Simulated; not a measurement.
Molecular dynamics on a 2×2×1 supercell (16 atoms) of CuLaS2 (ordering on rocksalt), relaxed with r2SCAN. Forces come from PBEsol: Langevin thermostat and barostat (NPT), 300 K, steps of 3 fs. Spin polarisation is off, nuclei are classical, and the run is far too short for thermal averages. The structure comes from a prototype and may be hypothetical.

```yaml
crystal:
  lattice:
    - [8.1040271697, 0.0, 0.0]
    - [0.0, 8.1040271697, 0.0]
    - [0.0, 0.0, 5.5122015215]
  atoms:
    - { symbol: Cu, position: [0.0, 0.0, 0.0] }
    - { symbol: S, position: [0.0, 0.0, 0.5] }
    - { symbol: La, position: [0.25, 0.25, 0.5] }
    - { symbol: S, position: [0.25, 0.25, 0.0] }
    - { symbol: Cu, position: [0.0, 0.5, 0.0] }
    - { symbol: S, position: [0.0, 0.5, 0.5] }
    - { symbol: La, position: [0.25, 0.75, 0.5] }
    - { symbol: S, position: [0.25, 0.75, 0.0] }
    - { symbol: Cu, position: [0.5, 0.0, 0.0] }
    - { symbol: S, position: [0.5, 0.0, 0.5] }
    - { symbol: La, position: [0.75, 0.25, 0.5] }
    - { symbol: S, position: [0.75, 0.25, 0.0] }
    - { symbol: Cu, position: [0.5, 0.5, 0.0] }
    - { symbol: S, position: [0.5, 0.5, 0.5] }
    - { symbol: La, position: [0.75, 0.75, 0.5] }
    - { symbol: S, position: [0.75, 0.75, 0.0] }
kpoints:
  mp_grid: { grid: [2, 2, 2] }
hamiltonian:
  xc: pbesol
scf:
  occupations: { method: fermi_dirac, width: 0.026 }
md:
  ensemble: npt_langevin
  temperature: 300
  timestep: 3.0
  n_steps: 20
  initial_velocities: maxwell_boltzmann
  seed: 6995
```

Run as `dft run input.yaml --threads 4 --pin off --max-ram 3686MiB --backend cpu --events-out ev --progress --plain --runs-dir out`. It took 96 s on 4 threads of Arm Neoverse V2 (shared host), load about 0.4 per core; peak host memory 1.4 GiB.

| step | t (fs) | T (K) | free energy F from step 0 (meV/atom) | kinetic energy (meV/atom) | pressure (GPa) | volume (Å³/atom) | largest force (eV/Å) |
| --- | --- | --- | --- | --- | --- | --- | --- |
| 0 | 0 | 281 | 0.0 | 36.4 | -2.77 | 22.63 | 0.00 |
| 1 | 3 | 307 | 0.1 | 39.7 | -2.74 | 22.62 | 0.14 |
| 2 | 6 | 287 | 0.5 | 37.1 | -2.70 | 22.61 | 0.27 |
| 3 | 9 | 257 | 1.1 | 33.3 | -2.67 | 22.60 | 0.38 |
| 4 | 12 | 246 | 1.5 | 31.8 | -2.59 | 22.58 | 0.48 |
| 5 | 15 | 259 | 1.7 | 33.4 | -2.45 | 22.55 | 0.61 |
| 6 | 18 | 244 | 1.5 | 31.5 | -2.30 | 22.51 | 0.71 |
| 7 | 21 | 247 | 0.7 | 31.9 | -2.12 | 22.46 | 0.78 |
| 8 | 24 | 259 | -0.8 | 33.5 | -1.90 | 22.39 | 0.82 |
| 9 | 27 | 267 | -3.1 | 34.5 | -1.62 | 22.31 | 0.84 |
| 10 | 30 | 268 | -5.8 | 34.7 | -1.28 | 22.21 | 0.87 |
| 11 | 33 | 323 | -8.8 | 41.7 | -0.88 | 22.10 | 0.91 |
| 12 | 36 | 337 | -12.1 | 43.6 | -0.46 | 21.99 | 0.95 |
| 13 | 39 | 405 | -15.3 | 52.3 | -0.01 | 21.88 | 0.97 |
| 14 | 42 | 446 | -18.4 | 57.6 | 0.41 | 21.78 | 0.99 |
| 15 | 45 | 419 | -21.0 | 54.2 | 0.80 | 21.68 | 1.01 |
| 16 | 48 | 412 | -23.2 | 53.3 | 1.21 | 21.59 | 1.02 |
| 17 | 51 | 418 | -25.1 | 54.0 | 1.61 | 21.51 | 1.01 |
| 18 | 54 | 416 | -26.7 | 53.7 | 1.98 | 21.44 | 1.04 |
| 19 | 57 | 420 | -28.5 | 54.3 | 2.30 | 21.38 | 1.09 |
| 20 | 60 | 460 | -30.6 | 59.5 | 2.60 | 21.33 | 1.14 |

The temperature starts at 281 K, is lowest at step 6 (244 K, 18 fs) and ends at 460 K.

Positions (Å) and forces (eV/Å) at step 20:
```
cell (Å): 7.947 0.000 0.000; 0.000 7.947 0.000; 0.000 0.000 5.405
Cu   0.070   0.140  -0.201     0.043   0.577  -0.253
S    0.019  -0.012   2.736    -0.255  -0.198   0.242
La   1.961   1.885   2.682     0.166   0.632  -0.209
S    2.079   2.156  -0.039     0.177   0.166   0.245
Cu  -0.203   4.154  -0.219     0.479  -0.420  -0.289
S   -0.033   3.999   2.847     0.658  -0.586   0.017
La   1.937   5.968   2.686     0.540  -0.473  -0.487
S    2.110   5.905  -0.065     0.492   0.407   0.669
Cu   4.023  -0.054   0.002    -0.329   0.205  -0.265
S    3.996  -0.002   2.895     0.130  -0.404   0.029
La   5.972   1.968   2.733    -0.570   0.439   0.067
S    6.144   1.867   0.037     0.494  -1.006  -0.042
Cu   4.139   4.083   0.071    -0.426  -0.031   0.198
S    3.950   3.894   2.597     0.241   0.510  -0.033
La   6.044   5.972   2.789    -1.137   0.028   0.099
S    6.002   5.432   0.086    -0.703   0.155   0.010
```
